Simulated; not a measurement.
The calculation used DFT PBE, scalar-relativistic, plane waves, PAW, and for the lanthanide a 4f-in-core norm-conserving potential. Settings: cutoff 690 eV, Γ-centred meshes spaced at most about 0.3 Å⁻¹, and about 0.25 Å⁻¹ or finer for metals (2π included), Gaussian smearing. Spin is collinear in cells that carry moments; the others ran without spin or lost their moments.

Each guess is relaxed in cell and atoms at zero pressure, on a coarse mesh first where it starts far from rest and then on a converged one. The steps can't lower the symmetry of the start, but it can rise. Energies are static (0 K, no zero-point motion).

Two unrelaxed guesses for SmNbS3:

A.

```xyz
5
Lattice="4.6882 0.0000 0.0000 0.0000 4.6882 0.0000 0.0000 0.0000 4.6882" Properties=species:S:1:pos:R:3 pbc="T T T"
Sm    0.0000    0.0000    0.0000
Nb    2.3441    2.3441    2.3441
S     0.0000    2.3441    2.3441
S     2.3441    0.0000    2.3441
S     2.3441    2.3441    0.0000
```

B.

```xyz
5
Lattice="3.7895 0.0000 0.0000 0.0000 3.7895 0.0000 0.0000 0.0000 7.6379" Properties=species:S:1:pos:R:3 pbc="T T T"
Sm    1.8948    1.8948    3.8189
Nb    0.0000    0.0000    3.8189
S     0.0000    0.0000    5.7168
S     0.0000    0.0000    1.9211
S     1.8948    1.8948    0.0000
```

Question: Which guess leads to the lower structure, and by how much?

Answer: A ends lower, by 1.47 eV/atom. A: Pm-3m at 20.6 Å³/atom → Pm-3m (cubic perovskite type) at 21.7 Å³/atom; B: P4/mmm at 21.9 Å³/atom → P4/mmm at 27.3 Å³/atom. Counting S atoms around Nb and Sm (those within 1.25 times the shortest such distance or 1.15 times the sum of covalent radii, 1.27 where that leaves under three; the shortest distance is added where it exceeds 1.18 times the sum of covalent radii), the end of A has Sm 12, Nb 6 and the end of B has Sm 10 from 3.7 Å, Nb 2. End of A. Conventional cell: a = 4.770 Å. Sm has 12 S at 3.37 Å; around Nb lie 6 S at 2.39 Å; S has 2 Nb at 2.39 Å, 4 Sm at 3.37 Å and 8 S at 3.37 Å. End of B. Conventional cell: a = 4.209 Å, c = 7.709 Å. Around Sm lie 4 Nb at 2.98 Å and 10 S at 3.73–3.85 Å; Nb has 2 S at 2.25 Å and 4 Sm at 2.98 Å; S on a site of symmetry 4mm has 1 Nb at 2.25 Å and 5 S at 3.22–3.38 Å; 1 more site not described.

Ends held by symmetry can be saddle points. Neither end is the lowest form computed: that has space group P4mm (No. 99) and lies 131 meV/atom below the better end. Another magnetic order may lie lower. Some structure types and database cells were kept out of the candidates from the start, so a known form may be missing.

The lanthanide is trivalent by construction, without f bands, f moments or other valences.
